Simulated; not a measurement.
The elements of this relaxed trial crystal are hidden behind letters.

```
lattice vectors (Å)
   7.7199    0.0000    0.0000
   0.0000    7.7199    0.0000
   0.0000    0.0000    3.9919
fractional positions
X 0.1234 0.6234 0.0000
X 0.8766 0.3766 0.0000
X 0.6234 0.8766 0.0000
X 0.3766 0.1234 0.0000
Z 0.5000 0.5000 0.0000
Z 0.0000 0.0000 0.0000
Z 0.6782 0.1782 0.5000
Z 0.3218 0.8218 0.5000
Z 0.1782 0.3218 0.5000
Z 0.8218 0.6782 0.5000
```

Computed with DFT PBE, scalar-relativistic, plane waves, PAW. Plane waves to 420 eV, a 4×4×8 mesh through Γ for the 10-atom cell and 0.10 eV Gaussian smearing; no spin polarisation.

| Item | Value |
| --- | --- |
| Space group | P4/mbm (No. 127) |
| Conventional cell | a = 7.720 Å, c = 3.992 Å |
| Volume per atom | 23.79 Å³ |
| Density | 5.56 g/cm³ |
| Formation energy | +0.14 eV/atom |
| Gap on the 4×4×8 mesh of the 10-atom cell | 0 eV (a metal) |

Energies are uncorrected and count from the elements' standard states at the same level.

Question: X is a p-block element of period 3 and Z is a p-block element of period 5. Which elements are they?

Answer: X = Al, Z = In, so the formula is Al2In3. Density times volume gives a mean mass of 5.56 × 23.79/1.6605 = 79.7 u per atom, and this set has 79.7 u. Among the elements that the hints allow, noble gases aside, only these give it. Al is surrounded by 1 Al at 2.70 Å and 8 In at 2.94–3.10 Å; around In on a site of symmetry 4/m lie 4 Al at 3.06 Å, 8 In at 3.47 Å and 2 In at 3.99 Å; In on a site of symmetry m2m is surrounded by 6 Al at 2.94–3.10 Å and 4 In at 3.47 Å.

A later test with randomly moved atoms ended 1 meV/atom higher, in P4/mbm at a loose tolerance, which is no clear verdict on its stability. Another cell of the same search, in P4_2/mnm, lies 15 meV/atom lower, so this cell isn't the stable form at this level.

Run times: 3 of the runs behind this (PBE cell relaxation; inputs of 10 to 20 atoms) took 27 to 73 s of wall time each, on 1 to 4 threads of Arm Neoverse V2. Launch command of the longest: `dft run input.yaml --threads 1 --pin off --max-ram 2560MiB --backend cpu --events-out ev --progress --plain --runs-dir out`. The hosts were shared with other jobs. The program was a development build.
